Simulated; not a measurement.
Level of theory: DFT PBE, scalar-relativistic, plane waves, PAW. Settings: cutoff 420 eV, Γ-centred meshes spaced at most about 0.3 Å⁻¹, and about 0.25 Å⁻¹ or finer for metals (2π included), Gaussian smearing. No spin polarisation in the final relaxations.

Temperature and zero-point effects are left out.

Compare these two cells of Sc₂GaN, each relaxed at this level.

A.

```xyz
4
Lattice="2.8567 -3.7528 0.0000 2.8567 3.7528 0.0000 0.0000 0.0000 3.9482" Properties=species:S:1:pos:R:3 pbc="T T T"
Sc    2.8567   -1.7124    1.9741
Sc    2.8567    1.7124    1.9741
Ga    0.0000    0.0000    0.0000
N     0.0000    0.0000    1.9741
```

B.

```xyz
4
Lattice="2.9172 0.0000 0.0000 0.0000 3.1273 0.0000 0.0000 0.0000 7.1474" Properties=species:S:1:pos:R:3 pbc="T T T"
Sc    1.4586    1.5637    1.8401
Sc    1.4586    0.0000    4.3891
Ga    0.0000    0.0000    6.9361
N     0.0000    1.5637    3.5118
```

**Question.** Which form is favoured at zero pressure, and by what margin per atom?

**Answer.** B is lower, by 0.97 eV/atom. A has space group Cmmm (No. 65), 21.2 Å³/atom and no gap on its mesh; B has space group Pmm2 (No. 25), 16.3 Å³/atom and no gap. Counting Ga or Sc atoms around N (for each partner element, those within 1.25 times its shortest distance or 1.15 times the sum of covalent radii, where it is the nearest in units of that sum or under 1.3; a plus sign parts groups by distance over the sum of covalent radii), A has N 2+2 and B has N 6. The denser one is the lower, and pressure would at first widen the difference. In A, around Sc lie 1 N at 2.04 Å, 2 Ga at 2.84 Å, 2 Sc at 2.88 Å, 2 N at 3.33 Å and 1 Sc at 3.42 Å; Ga has 2 N at 1.97 Å and 4 Sc at 2.84 Å; N has 2 Ga at 1.97 Å and 2 Sc at 2.04 Å. In B, Sc on its first site has 2 N at 2.22 Å, 6 Sc at 2.92–3.13 Å and 4 Ga at 2.96 Å; Ga is surrounded by 2 Ga at 2.92 Å, 6 Sc at 2.94–2.96 Å and 2 Ga at 3.13 Å; N is surrounded by 6 Sc at 2.22–2.31 Å; 1 more site not described. Both come from invented guesses. A third cell relaxed alike, in R-3m, lies 0.39 eV/atom below the lower of the two.

Cells relaxed within their symmetry can be saddle points.

Cost: 3 of the runs behind this (PBE cell relaxation; inputs of 4 atoms) took 6.3 to 8.7 min of wall time each, on one thread of Intel Xeon at 2.5 GHz (Skylake/Cascade Lake). Launch command: `dft run input.yaml --threads 1 --pin off --max-ram 2560MiB --backend cpu --events-out ev --progress --plain --runs-dir out`. The hosts were shared, so the times are rough. The program was a development build.
